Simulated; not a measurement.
All numbers below come from DFT PBE, scalar-relativistic, plane waves, PAW. Settings: cutoff 420 eV, Γ-centred meshes spaced at most about 0.3 Å⁻¹, and about 0.25 Å⁻¹ or finer for metals (2π included), Gaussian smearing. Spin is collinear.

Temperature and zero-point effects are left out.

Two forms of ReGe2S4 were relaxed alike.

A. (parallel moments up to 0.5 μB)

```
Ge Re S
1.0
     3.41111    0.00000    0.00000
    -1.70556    2.95411    0.00000
     0.00000    0.00000   18.56841
Ge Re S
2 1 4
Direct
  0.66667 0.33333 0.69343
  0.33333 0.66667 0.30657
  0.00000 0.00000 0.00000
  0.66667 0.33333 0.92430
  0.33333 0.66667 0.07570
  0.66667 0.33333 0.38092
  0.33333 0.66667 0.61908
```

B. (parallel moments up to 0.9 μB)

```
Ge Re S
1.0
     3.58554    0.00000    0.00000
     0.00000    5.10989    4.04999
     0.00000   -5.10989    4.04999
Ge Re S
2 1 4
Direct
  0.50000 0.03656 0.52308
  0.50000 0.52308 0.03656
  0.00000 0.98742 0.98742
  0.00000 0.74782 0.22311
  0.00000 0.22311 0.74782
  0.50000 0.19465 0.19465
  0.50000 0.78728 0.78728
```

Task: Which form is favoured at zero pressure, and by what margin per atom?

Result: B is lower, by 20 meV/atom. A has space group P-3m1 (No. 164), 26.7 Å³/atom and no gap on its mesh; B has space group Amm2 (No. 38), 21.2 Å³/atom and no gap. Counting S atoms around Ge and Re (those within 1.25 times the shortest such distance or 1.15 times the sum of covalent radii; a plus sign parts nearer from farther groups), A has Re 6, Ge 3 and B has Re 6, Ge 4+2. In A, Ge has 3 S at 2.41 Å; Re has 6 S at 2.42 Å; S on its first site has 3 Re at 2.42 Å; 1 more site not described. In B, Ge has 4 S at 2.45–2.62 Å and 2 S at 2.98 Å; around Re lie 6 S at 2.42–2.46 Å; around S on a site of symmetry m lie 1 Re at 2.43 Å, 2 Ge at 2.45 Å and 2 Ge at 2.98 Å; 2 more sites not described. Origin: A, invented; B, invented, then shaken at random and relaxed again.

The k mesh leaves some 4 meV/atom of noise in the energy of each metallic cell. No dispersion correction is applied, so the spacing and binding between layers, chains or molecules are poorly described (P-3m1), and this can change margins and order among such cells. Spin–orbit coupling, which can matter for Re, is left out. Another magnetic order may lie lower. Cells relaxed within their symmetry can be saddle points.
